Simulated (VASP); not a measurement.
# CoSi2 in VASP: relaxation of the atoms with LDA

Aim: the relaxation of the atoms of CoSi2 with LDA.

Everything below comes from runs of VASP 6.6.1. Logs are shortened: lines on timing, memory, paths and dates and some standing lists are left out, and cuts for length are marked.

**1. The structure**

The cell holds a slab with vacuum, 6 atoms: a = 3.557 Å, b = 3.557 Å, c = 25.852 Å, α = 90.00°, β = 90.00°, γ = 120.00°.

The cell was built by a generator and needn't be a form met in nature.

**2. Relaxation of the atoms, LDA**

File INCAR:

```
ALGO = Fast
DIPOL = 0.5 0.5 0.500
EDIFF = 1E-7
EDIFFG = -0.02
ENCUT = 520
GGA = CA
IBRION = 2
IDIPOL = 3
ISIF = 2
ISMEAR = 1
KPAR = 2
LASPH = True
LCHARG = False
LDIPOL = True
LREAL = False
LWAVE = False
NELM = 120
NSW = 90
PREC = Accurate
SIGMA = 0.1
```

File KPOINTS:

```
k-points
0
Gamma
  11 11 1
```

File POSCAR:

```
CoSi2
1.0
    3.5568744100      0.0000000000      0.0000000000
   -1.7784372000      3.0803435300      0.0000000000
    0.0000000000      0.0000000000     25.8518045800
Si Co
4 2
Direct
    0.6666670000      0.3333330000      0.4063628300
    0.0000000000      1.0000000000      0.4687888900
    0.3333340000      0.6666660000      0.5312111100
    0.6666670000      0.3333330000      0.5936371700
    0.3333340000      0.6666660000      0.4375777800
    0.0000000000      1.0000000000      0.5624260600
```

Potentials or basis: VASP PAW LDA potentials, release 64 (Si, Co).

Launch:

```sh
cat potpaw_LDA.64/Si/POTCAR potpaw_LDA.64/Co/POTCAR > POTCAR
mpirun -np 2 vasp_std > vasp.out
```

OUTCAR:

```text
EDIFF = 1E-7
   EDIFFG = -0.02
   ENCUT = 520
   GGA = CA
   IBRION = 2
   ISIF = 2
   ISMEAR = 1
   LASPH = True
   LREAL = False
   NELM = 120
   NSW = 90
   PREC = Accurate

 ion  position               nearest neighbor table
   1  0.667  0.333  0.406-   5 2.21   5 2.21   5 2.21   2 2.61   2 2.61   2 2.61
   2  0.000  0.000  0.469-   5 2.21   5 2.21   5 2.21   6 2.42   3 2.61   3 2.61   3 2.61   1 2.61
                             1 2.61   1 2.61
   3  0.333  0.667  0.531-   6 2.21   6 2.21   6 2.21   5 2.42   2 2.61   2 2.61   2 2.61   4 2.61
                             4 2.61   4 2.61
   4  0.667  0.333  0.594-   6 2.21   6 2.21   6 2.21   3 2.61   3 2.61   3 2.61
   5  0.333  0.667  0.438-   2 2.21   2 2.21   2 2.21   1 2.21   1 2.21   1 2.21   3 2.42
   6  0.000  0.000  0.562-   4 2.21   4 2.21   4 2.21   3 2.21   3 2.21   3 2.21   2 2.42

  LATTYP: Found a hexagonal cell.
 ALAT       =     3.5568744100
 C/A-ratio  =     7.2681240888

  Lattice vectors:

 A1 = (   3.5568744100,   0.0000000000,   0.0000000000)
 A2 = (  -1.7784372000,   3.0803435300,   0.0000000000)
 A3 = (   0.0000000000,   0.0000000000,  25.8518045800)

Analysis of symmetry for initial positions (statically):
=====================================================================
 Subroutine PRICEL returns:
 Original cell was already a primitive cell.

 Routine SETGRP: Setting up the symmetry group for a
 hexagonal supercell.

 Subroutine GETGRP returns: Found 12 space group operations
 (whereof  6 operations were pure point group operations)
 out of a pool of 24 trial point group operations.

The static configuration has the point symmetry C_3v.
 The point group associated with its full space group is D_3d.

Analysis of symmetry for dynamics (positions and initial velocities):
=====================================================================
 Subroutine PRICEL returns:
 Original cell was already a primitive cell.

 Routine SETGRP: Setting up the symmetry group for a
 hexagonal supercell.

 Subroutine GETGRP returns: Found 12 space group operations
 (whereof  6 operations were pure point group operations)
 out of a pool of 24 trial point group operations.

The dynamic configuration has the point symmetry C_3v.
 The point group associated with its full space group is D_3d.

 Subroutine INISYM returns: Found 12 space group operations
 (whereof  6 operations are pure point group operations),
 and found     1 'primitive' translations

----------------------------------------------------------------------------------------

                                     Primitive cell

  volume of cell :     283.2426

  direct lattice vectors                    reciprocal lattice vectors
     3.556874410  0.000000000  0.000000000     0.281145715  0.162319557  0.000000000
    -1.778437200  3.080343530  0.000000000     0.000000000  0.324639116  0.000000000
     0.000000000  0.000000000 25.851804580     0.000000000  0.000000000  0.038682019

  length of vectors
     3.556874410  3.556874349 25.851804580     0.324639110  0.324639116  0.038682019

  position of ions in fractional coordinates (direct lattice)
     0.666667000  0.333333000  0.406362830
     0.000000000  0.000000000  0.468788890
     0.333334000  0.666666000  0.531211110
     0.666667000  0.333333000  0.593637170
     0.333334000  0.666666000  0.437577780
     0.000000000  0.000000000  0.562426060

  ion indices of the primitive-cell ions
   primitive index   ion index
                 1           1
                 2           2
                 3           3
                 4           4
                 5           5
                 6           6

----------------------------------------------------------------------------------------

 KPOINTS: k-points

Automatic generation of k-mesh.
 Grid dimensions read from file:
 generate k-points for:   11   11    1

 Generating k-lattice:

  Cartesian coordinates                     Fractional coordinates (reciprocal lattice)
     0.025558701  0.014756323  0.000000000     0.090909091  0.000000000  0.000000000
     0.000000000  0.029512647  0.000000000     0.000000000  0.090909091  0.000000000
     0.000000000  0.000000000  0.038682019     0.000000000  0.000000000  1.000000000

  Length of vectors
     0.029512646  0.029512647  0.038682019

  Shift w.r.t. Gamma in fractional coordinates (k-lattice)
     0.000000000  0.000000000  0.000000000

 Subroutine IBZKPT returns following result:
 ===========================================

 Found     16 irreducible k-points:

 Following reciprocal coordinates:
            Coordinates               Weight
  0.000000  0.000000  0.000000      1.000000
  0.090909 -0.000000  0.000000      6.000000
  0.181818 -0.000000  0.000000      6.000000
  0.272727  0.000000  0.000000      6.000000
  0.363636 -0.000000  0.000000      6.000000
  0.454545 -0.000000  0.000000      6.000000
[... 8 lines left out ...]
  0.272727  0.272727  0.000000      6.000000
  0.363636  0.272727  0.000000      6.000000
   k-points           NKPTS =     16   k-points in BZ     NKDIM =     16   number of bands    NBANDS=     21
   number of dos      NEDOS =    301   number of ions     NIONS =      6
   total plane-waves  NPLWV = 150528
   dimension x,y,z NGX =    28 NGY =   28 NGZ =  192
   dimension x,y,z NGXF=    56 NGYF=   56 NGZF=  384
   ions per type =               4   2
   NGX,Y,Z   is equivalent  to a cutoff of  13.09, 13.09, 12.35 a.u.
   NGXF,Y,Z  is equivalent  to a cutoff of  26.17, 26.17, 24.69 a.u.
 SYSTEM =  unknown system
   PREC   = accura    normal or accurate (medium, high low for compatibility)
   ISTART =      0    job   : 0-new  1-cont  2-samecut
   ICHARG =      2    charge: 1-file 2-atom 10-const
   ISPIN  =      1    spin polarized calculation?
   LNONCOLLINEAR =      F non collinear calculations
   LSORBIT =      F    spin-orbit coupling
   LASPH  =      T    aspherical Exc in radial PAW
   ENCUT  =  520.0 eV  38.22 Ry    6.18 a.u.   6.61  6.61 48.07*2*pi/ulx,y,z
   NELM   =    120;   NELMIN=  2; NELMDL= -5     # of ELM steps
   EDIFF  = 0.1E-06   stopping-criterion for ELM
   LREAL  =      F    real-space projection
   EDIFFG = -.2E-01   stopping-criterion for IOM
   NSW    =     90    number of steps for IOM
   IBRION =      2    ionic relax: 0-MD 1-quasi-New 2-CG
   NFREE  =      1    steps in history (QN), initial steepest desc. (CG)
   ISIF   =      2    stress and relaxation
   ISYM   =      2    0-nonsym 1-usesym 2-fastsym
   POTIM  = 0.5000    time-step for ionic-motion
   TEBEG  =    0.0;   TEEND  =   0.0 temperature during run
   PSTRESS=    0.0 pullay stress
   NELECT =      34.0000    total number of electrons
   NUPDOWN=      -1.0000    fix difference up-down
   EMIN   =  10.00;   EMAX   =-10.00  energy-range for DOS
   EFERMI =   0.00;   METHOD = LEGACY
   ISMEAR =     1;   SIGMA  =   0.10  broadening in eV -4-tet -1-fermi 0-gaus
   EFERMI_NEDOS =   21; number of points for ismear=-14 and -15
   IALGO  =     68    algorithm
   IMIX   =      4    mixing-type and parameters
     AMIX     =   0.40;   BMIX     =  1.00
     AMIX_MAG =   1.60;   BMIX_MAG =  1.00
  volume/ion in A,a.u.               =      47.21       318.57
  Fermi-wavevector in a.u.,A,eV,Ry     =   0.807573  1.526091  8.873361  0.652174
  Thomas-Fermi vector in A             =   1.916217
   LORBIT       =      0    0 simple, 1 ext, 2 COOP (PROOUT), +10 PAW based schemes
   GGA     = CA    functional components
   LHFCALC =     F    Hartree Fock is set to
   AEXX    =    0.0000 exact exchange contribution
   IVDW    =     0    specifies the selected vdW correction
   LEPSILON=     F    determine dielectric tensor
   LRPA    =     F    only Hartree local field effects (RPA)
 conjugate gradient relaxation of ions
 non-spin polarized calculation
 RMM-DIIS sequential band-by-band and
 Methfessel and Paxton  Order N= 1 SIGMA  =   0.10
  energy-cutoff  :      520.00
  volume of cell :      283.24
 maximum number of plane-waves:      7729
 NGX is ok and might be reduce to    28
   NGX = 13   NGY = 13   NGZ = 97

 dipolmoment           0.000000      0.000000     -0.000000 electrons x Angstroem

--------------------------------------- Ionic step        1  -------------------------------------------

 number of electron      34.0000000 magnetization

 Free energy of the ion-electron system (eV)
  ---------------------------------------------------
  ext. energy  EPLUGINS =         0.00000000
  ---------------------------------------------------
  free energy    TOTEN  =       -41.00151330 eV

  energy without entropy =      -41.00184552  energy(sigma->0) =      -41.00162404

------------------------ aborting loop because EDIFF is reached ----------------------------------------

  FORCE on cell =-STRESS in cart. coord.  units (eV):
  Direction    XX          YY          ZZ          XY          YZ          ZX
  --------------------------------------------------------------------------------------
  -------------------------------------------------------------------------------------
  Total        5.3792549      5.3792547     -2.4117453      0.0000000     -0.0000000     -0.0000000
  in kB       30.4280528     30.4280514    -13.6421707      0.0000000     -0.0000000     -0.0000000
  external PRESSURE =      15.7379778 kB  Pullay stress =       0.0000000 kB
[... 225 lines left out ...]
  energy  without entropy=      -41.1207023752  energy(sigma->0) =      -41.12134381

--------------------------------------- Ionic step        7  -------------------------------------------

 number of electron      33.9999999 magnetization

 dipolmoment           0.000000      0.000000      0.000843 electrons x Angstroem

 Free energy of the ion-electron system (eV)
  ---------------------------------------------------
  ext. energy  EPLUGINS =         0.00000000
  ---------------------------------------------------
  free energy    TOTEN  =       -41.12240666 eV

  energy without entropy =      -41.12139292  energy(sigma->0) =      -41.12206874

 E-fermi :  -0.8281     XC(G=0):  -3.8161

 val. band max:       -1.0518030743   @ k =   0.1818  -0.0000   0.0000
 cond. band min:      -0.8241633635   @ k =   0.0909   0.0909   0.0000
 fundamental gap:      0.2276397108
 Fermi energy:        -0.8280724185

 k-point     1 :       0.0000    0.0000    0.0000
  band No.  band energies     occupation
      1     -14.0905      2.00000
      2     -11.8926      2.00000
      3      -8.8544      2.00000
      4      -5.0668      2.00000
      5      -4.9524      2.00000
      6      -4.9524      2.00000
[... 373 lines left out ...]
     20       0.2121     -0.00000
     21       2.4888      0.00000

------------------------ aborting loop because EDIFF is reached ----------------------------------------

 vacuum level on the upper side and lower side of the slab       (xc-potential included)        -0.116        -0.129

  FORCE on cell =-STRESS in cart. coord.  units (eV):
  Direction    XX          YY          ZZ          XY          YZ          ZX
  --------------------------------------------------------------------------------------
  -------------------------------------------------------------------------------------
  Total        5.3055624      5.3055622     -0.0271299      0.0000000      0.0000000      0.0000000
  in kB       30.0112069     30.0112056     -0.1534619      0.0000000      0.0000000      0.0000000
  external PRESSURE =      19.9563169 kB  Pullay stress =       0.0000000 kB

 VOLUME and BASIS-vectors are now :
 -----------------------------------------------------------------------------
  energy-cutoff  :      520.00
  volume of cell :      283.24
      direct lattice vectors                 reciprocal lattice vectors
     3.556874410  0.000000000  0.000000000     0.281145715  0.162319557  0.000000000
    -1.778437200  3.080343530  0.000000000     0.000000000  0.324639116  0.000000000
     0.000000000  0.000000000 25.851804580     0.000000000  0.000000000  0.038682019
[... 12 lines left out ...]
  FREE ENERGIE OF THE ION-ELECTRON SYSTEM (eV)
  ---------------------------------------------------
  free  energy   TOTEN  =       -41.1224066569 eV

  energy  without entropy=      -41.1213929194  energy(sigma->0) =      -41.12206874

 reached required accuracy - stopping structural energy minimisation

 vacuum level on the upper side and lower side of the slab         3.896         3.882
```

Run time: 11 min. Hardware: 2 MPI ranks of AMD EPYC 7R43 (Zen 3), shared host; peak memory 0.31 GiB.

Results:

- Free energy: -41.1224 eV
- Energy gained by relaxing: 20.1 meV/atom
- Ionic steps: 7
- Largest force after relaxing: 0.010 eV/Å
- Band gap on the k mesh: none (metal or under the smearing width)

Forces in eV/Å, atoms in the order of the input:
```
Si   0.000  0.000  0.007
Si   0.000  0.000  0.010
Si   0.000  0.000 -0.010
Si   0.000  0.000 -0.007
Co   0.000  0.000 -0.009
Co   0.000  0.000  0.009
```

The path:
```tsv
step	energy change (eV)	largest force (eV/Å)	pressure (GPa)
1	0.0000	1.1207	1.57
2	-0.0943	0.4629	1.48
3	-0.1092	0.3091	1.51
4	-0.1163	0.1450	1.65
5	-0.1169	0.1742	1.70
6	-0.1202	0.0789	1.87
7	-0.1209	0.0102	2.00
```

Final structure:
```
CELL_PARAMETERS angstrom
3.55687 0.00000 0.00000
-1.77844 3.08034 0.00000
0.00000 0.00000 25.85180
ATOMIC_POSITIONS crystal
Si 0.66667 0.33333 0.40830
Si 0.00000 0.00000 0.47230
Si 0.33333 0.66667 0.52770
Si 0.66667 0.33333 0.59170
Co 0.33333 0.66667 0.43800
Co 0.00000 0.00000 0.56201
```

Spin polarisation is off, so any magnetic state and its effect on volume and gap are missing.
